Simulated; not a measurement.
The elements of this relaxed trial crystal are hidden behind letters.

```
lattice vectors (Å)
   4.6828    0.0000    0.0000
   0.0000    4.6828    0.0000
   0.0000    0.0000    4.6828
fractional positions
X 0.5000 0.5000 0.5000
Z 0.5000 0.0000 0.0000
Z 0.0000 0.0000 0.5000
Z 0.0000 0.5000 0.0000
Q 0.0000 0.5000 0.5000
Q 0.5000 0.5000 0.0000
Q 0.0000 0.0000 0.0000
Q 0.5000 0.0000 0.5000
```

Method: DFT PBE, scalar-relativistic, plane waves, PAW. The final run on the 8-atom cell used 420 eV, a Γ-centred 8×8×8 mesh, 0.10 eV smearing and no spin polarisation.

```
Space group                              : Pm-3m (No. 221)
Conventional cell                        : a = 4.683 Å
Volume per atom                          : 12.84 Å³
Density                                  : 7.55 g/cm³
Energy over the elements                 : −1.01 eV/atom
Gap on the 8×8×8 mesh of the 8-atom cell : 0 eV (a metal)
```

Energies are uncorrected and count from the elements' standard states at the same level.

Q: X is a d-block element of period 4, Z is a d-block element of period 5 and Q is a p-block element of period 2. Which elements are they?

A: X = Zn, Z = Cd, Q = O, so the formula is ZnCd3O4. Density times volume gives a mean mass of 7.55 × 12.84/1.6605 = 58.4 u per atom, and this set has 58.3 u. Among the elements that the hints allow, noble gases aside, only these give it. Around Zn lie 6 O at 2.34 Å; Cd is surrounded by 6 O at 2.34 Å; O on a site of symmetry 4/mmm is surrounded by 2 Zn at 2.34 Å and 4 Cd at 2.34 Å; 1 more site not described.

The zero gap may come from the functional, which often closes small gaps. A structure relaxed within its symmetry needn't be a true minimum. Another cell of ZnCd3O4 relaxed alike, in P-43m, lies 79 meV/atom lower, so this cell isn't the stable form at this level.

Wall-clock times with 8 atoms in the input, where recorded: PBE single point (3 runs), 10 to 37 s each; PBE cell relaxation (3 runs), 54 s to 2.1 min each. They ran on one thread of Intel Xeon at 2.5 GHz (Skylake/Cascade Lake). Launch command: `dft run input.yaml --threads 1 --pin off --max-ram 2560MiB --backend cpu --events-out ev --progress --plain --runs-dir out`. This isn't a like-for-like benchmark. The hosts were shared, and the program was a development build.
